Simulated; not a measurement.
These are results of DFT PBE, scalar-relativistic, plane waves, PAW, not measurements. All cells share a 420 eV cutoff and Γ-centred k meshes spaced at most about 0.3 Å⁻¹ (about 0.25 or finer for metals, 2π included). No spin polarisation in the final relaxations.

These are static total energies at zero pressure.

Compare these two cells of ZrH₂Br, each relaxed at this level.

1.

```
Zr H Br
1.0
     3.57771    0.00000    0.00000
    -1.78885    3.09839    0.00000
     0.00000    0.00000    5.26707
Zr H Br
1 2 1
Direct
  0.00000 0.00000 0.00000
  0.33333 0.66667 0.00000
  0.66667 0.33333 0.00000
  0.00000 0.00000 0.50000
```

2.

```
Zr H Br
1.0
     1.70196   -3.08426    0.00000
     1.70196    3.08426    0.00000
     0.00000    0.00000   10.00878
Zr H Br
2 4 2
Direct
  0.00000 0.00000 0.50000
  0.00000 0.00000 0.00000
  0.67249 0.32751 0.96148
  0.32751 0.67249 0.46148
  0.32751 0.67249 0.03852
  0.67249 0.32751 0.53852
  0.37212 0.62788 0.75000
  0.62788 0.37212 0.25000
```

Question: Which is lower in energy, and by how much?

Answer: Cell 1 is lower, by 142 meV/atom. Cell 1 has space group P6/mmm (No. 191), 14.6 Å³/atom and no gap on its mesh; cell 2 has space group Cmcm (No. 63), 13.1 Å³/atom and no gap. Counting Br or H atoms around Zr (for each partner element, those within 1.25 times its shortest distance or 1.15 times the sum of covalent radii, where it is the nearest in units of that sum or under 1.3), cell 1 has Zr 8 and cell 2 has Zr 12. The lower one is the more open, so pressure narrows the difference. In cell 1, Zr is surrounded by 6 H at 2.07 Å and 2 Br at 2.63 Å; H has 3 Zr at 2.07 Å and 3 H at 2.07 Å; Br has 2 Zr at 2.63 Å. In cell 2, Zr has 6 H at 2.04–2.06 Å, 4 Br at 3.13 Å, 2 Br at 3.40 Å and 2 Zr at 3.40 Å; H has 3 Zr at 2.04–2.06 Å, 2 H at 2.10 Å, 1 H at 2.26 Å and 4 Br at 2.81–2.98 Å; around Br lie 8 H at 2.81–2.98 Å and 4 Zr at 3.13 Å. Both come from invented guesses.

In P6/mmm an odd number of electrons in the primitive cell allows no gap without spin; a larger cell or a magnetic state could open one. With hydrogen, zero-point motion can shift such differences by 10 meV/atom or more. Cells relaxed within their symmetry can be saddle points.

Run times: of two of the runs behind this (PBE cell relaxation; inputs of 4 to 8 atoms), the shorter needed 52 s of wall time and the longer 62 s, on one thread of Intel Xeon 6975P-C (Granite Rapids). Launch command: `dft run input.yaml --threads 1 --pin off --max-ram 2560MiB --backend cpu --events-out ev --progress --plain --runs-dir out`. The hosts were shared, and the program was a development build.
